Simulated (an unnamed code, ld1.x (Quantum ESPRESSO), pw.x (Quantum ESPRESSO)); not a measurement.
## From atom to crystal: ultrasoft potential for Al

ld1.x (Quantum ESPRESSO) 7.5 input, shortened:

```
&input
   title='Al', zed=13., rel=1, dft='PBE', iswitch=3,
   config='[Ne] 3s2 3p1'
 /
 &inputp
   pseudotype=3, tm=.true., lloc=-2, rcloc=3.20,
   nlcc=.true., new_core_ps=.true., rcore=0.90,
   which_augfun='PSQ', rmatch_augfun=1.45
 /
4
3S  1  0   2.00   0.00  1.55  1.85  0.0
3S  1  0   0.00   0.95  1.55  1.85  0.0
3P  2  1   1.00   0.00  2.80  3.30  0.0
3P  2  1   0.00   1.50  2.80  3.30  0.0
 &test
   configts(1)='3s2 3p1'
 /
```

Atomic tests: cutoffs needed: 8 Ry and 12 Ry (the cutoffs (Ry, on a coarse ladder) from which the occupation-weighted sum of valence levels, in a spherical-Bessel basis at the reference potential, stays within 10 and 1 mRy of its value at 400 Ry); ghost test: no extra level below or beside the all-electron valence levels (s, p, d, f tested) (spherical-Bessel basis up to 400 Ry, 20 bohr box); largest excitation error: -9.6 meV (all-electron minus pseudo) for 3s1 3p0, out of 7 test configurations.

Crystal test: diamond Al in pw.x 7.5, no spin, 8³ k-points, Fermi–Dirac smearing 0.01 Ry, cutoffs 40/320 Ry. The reference is all-electron LAPW (unnamed code) with the same functional, mesh and smearing; V0 and B0 come from Birch–Murnaghan fits to the pressures at five volumes. Errors are pseudo minus all-electron; Δ is the rms difference of the E(V) curves that follow from these fits, minima aligned, over ±6 % about the mean V0. Mesh and smearing are coarse, so the numbers serve the comparison and aren't converged zero-temperature values; the lattice is a test structure that the element need not adopt.

```json
{"V (Å³/atom)": "26.322", "P all-electron (GPa)": "2.08", "P pseudo (GPa)": "5.34"}
{"V (Å³/atom)": "27.014", "P all-electron (GPa)": "0.96", "P pseudo (GPa)": "3.99"}
{"V (Å³/atom)": "27.707", "P all-electron (GPa)": "-0.02", "P pseudo (GPa)": "2.80"}
{"V (Å³/atom)": "28.400", "P all-electron (GPa)": "-0.88", "P pseudo (GPa)": "1.75"}
{"V (Å³/atom)": "29.092", "P all-electron (GPa)": "-1.64", "P pseudo (GPa)": "0.82"}
```

All-electron: a0 = 6.051 Å (V0 = 27.69 Å³/atom), B0 = 36.9 GPa.

Pseudopotential: mean pressure error (GPa): +2.84. The pressure does not cross zero within the volumes sampled, so no fit is given. The largest radius (3.30 bohr) exceeds half the bond length (2.48 bohr), so the spheres overlap, which is one possible source of error among others. This is a poor potential for the solid.

Task: At the middle volume, how do free energy and pressure move when the wave cutoff is lowered (ecutrho held at 320 Ry)?

Result:

| cutoff (Ry) | shift of F (meV/atom) | shift of P (GPa) |
| --- | --- | --- |
| 18 | +2.6 | -0.01 |
| 24 | +0.5 | -0.00 |
| 32 | +0.3 | +0.00 |

The run at the middle volume (29 k-points, 8 iterations) took about 8.5 s on one core of a shared host (Neoverse-V1, 32 threads, 247 GiB, load 14).
